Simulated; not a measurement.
**Structures of KTa3: which is lowest?**

Plane-wave DFT with scalar-relativistic PAW potentials, cutoff 420 eV, Γ-centred meshes chosen by cell and gap, Gaussian smearing with energies taken to zero width. Every cell was relaxed (cell and atoms) in a run of its own, within the symmetry of its start. Functional: PBE.

Relaxed structures (starts from databases or built by putting these elements on another compound's sites):
A. Fm-3m, 4 atoms in the computed cell, a = 6.912 Å; sites (symmetry × multiplicity) K m-3m × 4, Ta -43m × 8 + m-3m × 4; start: built
B. Pm-3m, 4 atoms in the computed cell, a = 4.375 Å; sites (symmetry × multiplicity) K m-3m × 1, Ta 4/mm.m × 3; start: built

Question: Rank them by energy. Could pressure change the order?

Answer:
```tsv
structure	group	E − E(lowest) (meV/atom)	V (Å³/atom)	gap on mesh (eV)
A	Fm-3m	0.0	20.64	0.00
B	Pm-3m	167	20.94	0.00
```

A is lowest, 167 meV/atom under B. The lowest is also the densest of these, so pressure wouldn't bring one of the others in at first order. Other structures may lie lower than all of these, and vibrations aren't counted.

Spin-orbit coupling is left out, which matters for the bands of heavy elements.

Run times: of two timed runs behind this (PBE cell relaxation; inputs of 4 atoms), the shorter needed 38 s of wall time and the longer 52 s, on one thread of Arm Neoverse V1. Launch command: `dft run input.yaml --threads 1 --pin off --max-ram 2560MiB --backend cpu --events-out ev --progress --plain --runs-dir out`. The hosts were shared, and the program was a development build.
